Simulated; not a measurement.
Theory: DFT PBE, scalar-relativistic, plane waves, PAW. All cells share a 420 eV cutoff and Γ-centred k meshes spaced about 0.3 Å⁻¹ or finer (0.25 for metals, 2π included). No spin polarisation in the final relaxations.

Temperature and zero-point effects are left out. All come from trial cells, and lower structures may exist.

Problem. Which of these relaxed structures of Zn3CdSe4 is the lowest in energy?
A.

```cif
data_structure
_symmetry_space_group_name_H-M 'R3m:H'
_symmetry_Int_Tables_number 160
_cell_length_a 4.1273
_cell_length_b 4.1273
_cell_length_c 40.7120
_cell_angle_alpha 90.000
_cell_angle_beta 90.000
_cell_angle_gamma 120.000
_cell_volume 600.59
loop_
_atom_site_label
_atom_site_type_symbol
_atom_site_symmetry_multiplicity
_atom_site_Wyckoff_symbol
_atom_site_fract_x
_atom_site_fract_y
_atom_site_fract_z
_atom_site_occupancy
Zn1 Zn 3 a 0.00000 0.00000 0.24718 1
Zn2 Zn 3 a 0.33333 0.66667 0.16690 1
Zn3 Zn 3 a 0.66667 0.33333 0.08646 1
Cd1 Cd 3 a 0.00000 0.00000 0.00142 1
Se1 Se 3 a 0.00000 0.00000 0.30792 1
Se2 Se 3 a 0.33333 0.66667 0.22783 1
Se3 Se 3 a 0.00000 0.00000 0.06690 1
Se4 Se 3 a 0.66667 0.33333 0.14740 1
```

B.

```cif
data_structure
_symmetry_space_group_name_H-M 'I-42m'
_symmetry_Int_Tables_number 121
_cell_length_a 5.8508
_cell_length_b 5.8508
_cell_length_c 11.6667
_cell_angle_alpha 90.000
_cell_angle_beta 90.000
_cell_angle_gamma 90.000
_cell_volume 399.38
loop_
_atom_site_label
_atom_site_type_symbol
_atom_site_symmetry_multiplicity
_atom_site_Wyckoff_symbol
_atom_site_fract_x
_atom_site_fract_y
_atom_site_fract_z
_atom_site_occupancy
Zn1 Zn 4 d 0.50000 0.00000 0.25000 1
Zn2 Zn 2 b 0.50000 0.50000 0.00000 1
Cd1 Cd 2 a 0.00000 0.00000 0.00000 1
Se1 Se 8 i 0.73672 0.26328 0.13066 1
```

Solution. B. It has Zn and Cd ordered on zinc blende sites, space group I-42m (No. 121); the next, A, with Zn and Cd ordered on zinc blende sites, space group R3m (No. 160), lies 10 meV/atom higher. Counting Se atoms around Cd and Zn (those within 1.25 times the shortest such distance or 1.15 times the sum of covalent radii), the lowest and the next both have Zn 4, Cd 4.

With atoms moved at random, I-42m came back. Without a clear test, and held by symmetry: R3m. Some structure types and database cells were kept out of the candidates from the start, so a known form may be missing.

Run times: 4 of the runs behind this (PBE cell relaxation; inputs of 8 atoms) took 23 s to 5.1 min of wall time each, on one thread of Intel Xeon 6975P-C (Granite Rapids). Launch command: `dft run input.yaml --threads 1 --pin off --max-ram 2560MiB --backend cpu --events-out ev --progress --plain --runs-dir out`. The hosts were shared with other jobs. The program was a development build.
